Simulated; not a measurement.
ZrO2 at a changed volume — field gradients at the nuclei

The cell is a diffraction structure from the COD, relaxed with PBE at fixed cell and then changed (volume scaled by 1.02, ions relaxed).

Space group P2_1/c (No. 14); a = 5.1761, b = 5.2432, c = 5.3451 Å, β = 99.17°.

```
site  Wyckoff  site symmetry       x       y       z
  Zr       4e              1  0.2760  0.0427  0.2099
  O5       4e              1  0.0678  0.3305  0.3467
  O9       4e              1  0.4499  0.7573  0.4772
```

One atom of each set is listed.

Level of theory: DFT, PBE, plane waves and PAW, scalar-relativistic, 420 eV cutoff, Γ-centred 6×6×6 k-points, Fermi–Dirac smearing 0.02 eV.

C_Q = eQV_zz/h, which is 24.18 MHz for Q = 1 b and V_zz = 10²¹ V/m²; η = (V_xx − V_yy)/V_zz. ν_Q = 3|C_Q|/[2I(2I − 1)].

⁹¹Zr: I = 5/2, Q = -176.0 mb; O-17: I = 5/2, Q = -25.58 mb. Quadrupole moments are those of Pyykkö's year-2017 table.

| site | atoms | first shell | C_Q (MHz) | η | ν_Q (MHz) |
| --- | --- | --- | --- | --- | --- |
| Zr | 4 | 7 O at 2.06–2.28 Å | -22.9 | 0.09 | 3.44 |
| O5 | 4 | 3 Zr at 2.06–2.17 Å | -0.677 | 0.70 | 0.101 |
| O9 | 4 | 4 Zr at 2.16–2.28 Å | -0.667 | 0.77 | 0.100 |

Without spin–orbit coupling (the program notes it for Zr) the gradients can shift by some per cent, and by up to a factor of two, as the program warns.

Run time: the run behind this (12 atoms in its input) took 31 s on 4 threads of Arm Neoverse V2, with a peak memory of 0.94 GiB. Launch command: `dft run input.yaml --threads 4 --pin off --max-ram 8192MiB --backend cpu --events-out ev --progress --plain --runs-dir out`. The host was shared, so the time is rough. The program was a development build.
